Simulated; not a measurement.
Theory: DFT PBE, scalar-relativistic, plane waves, PAW. All cells share a 420 eV cutoff and Γ-centred k meshes spaced at most about 0.3 Å⁻¹ (about 0.25 or finer for metals, 2π included). No spin polarisation.

Temperature and zero-point effects are left out.

Two relaxed structures of CaTa2:

A. Space group P6/mmm (No. 191), hexagonal, a = 4.961 Å, c = 3.023 Å. Around Ca lie 2 Ca at 3.02 Å and 12 Ta at 3.24 Å; Ta is surrounded by 5 Ta at 2.86–3.02 Å and 6 Ca at 3.24 Å.

B. Space group I4/mmm (No. 139), tetragonal, a = 3.544 Å, c = 11.249 Å. Ca has 10 Ta at 3.33–3.40 Å and 4 Ca at 3.54 Å; around Ta lie 4 Ta at 2.71 Å, 5 Ca at 3.33–3.40 Å and 4 Ta at 3.54 Å.

Question: Which would you expect to be lower, and how large is the difference?

Answer: B is lower, by 141 meV/atom. A has space group P6/mmm (No. 191), 21.5 Å³/atom and no gap on its mesh; B has the MoSi2 (C11b) type, space group I4/mmm (No. 139), 23.5 Å³/atom and no gap. Counting all near atoms (those within 1.25 times the shortest distance at each site; a plus sign parts nearer from farther groups), A has Ca 14, Ta 11 and B has Ca 14, Ta 4+1. The lower one is the more open, so pressure narrows the difference. Even the lower one lies +0.51 eV/atom against the reference forms of the elements (uncorrected), so neither is stable at this level. Both come from invented guesses.

Spin–orbit coupling, which can matter for Ta, is left out. Cells relaxed within their symmetry can be saddle points.
